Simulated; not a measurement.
TiO₂: the change of pressure with volume per atom

Equation of state of a cubic crystal from periodic Kohn-Sham density functional theory without spin; pressure corrected for the finite basis. The results are calculated, by a development build.

Cell of the first row (space group Fm-3m, No. 225):
```
CELL_PARAMETERS angstrom
0.00000 2.34910 2.34910
2.34910 0.00000 2.34910
2.34910 2.34910 0.00000
ATOMIC_POSITIONS crystal
Ti 0.00000 0.00000 0.00000
O 0.25000 0.25000 0.25000
O 0.75000 0.75000 0.75000
```

Settings of every row: formula TiO2; structure type fluorite; functional r2SCAN; spin treatment none; k mesh 12x12x12; occupation method fermi-dirac; occupation width 0.1 eV; wave cutoff 1050 eV; datasets hand-made PAW; density cutoff ratio 5; xc grid level 2.

Limits: a cubic model structure, not a phase known at ambient conditions; the SCF threshold is loose for a stress in some rows.

| row | volume per atom (Å³) | pressure (GPa) | energy above lowest point (meV/atom) |
| --- | --- | --- | --- |
| 1 | 8.642 | 18.83 | 29.78 |
| 2 | 8.923 | 8.204 | 6.26 |
| 3 | 9.205 | ? | ? |
| 4 | 9.487 | -8.559 | 8.45 |
| 5 | 9.769 | -15.126 | 29.43 |

Question: what pressure should row 3 give?

Worked fit of pressure. Take u = (V_r/V)^(2/3) − 1 with V_r = 9.205 Å³ an atom, which is twice the finite (Eulerian) strain; such expansions in the strain, on which the Birch-Murnaghan equation of state is built, carry the rest volume and the bulk modulus. The shown rows have u = 0.04297, 0.02096, -0.01992, -0.03887. Least squares give pressure = −0.8577 + 410.05 × u + 1114.15 × u² GPa; a straight line predicts inner rows, each left out in turn, worse (root mean square 1.1 against 0.06 GPa). The rows lie off it by 0.011, -0.022, 0.025, -0.013 (root mean square 0.019 GPa). The pressure vanishes at u = 0.0021, or V = 9.176 Å³ an atom, and there the bulk modulus at fixed shape and fractions is B = −V dP/dV = (2/3)(1 + u) dP/du = 277 GPa. The withheld row has u = 0, so the fit gives −0.8577 + 410.05 × (0) + 1114.15 × (0)² = -0.858 GPa.

The calculation gave -0.848 GPa. The fit lies 0.010 GPa (1.2 % of the value, 0.029 % of the column's range) below it; its largest miss of a shown row is 0.025 GPa.

The other values of row 3: energy above lowest point 0 meV/atom.
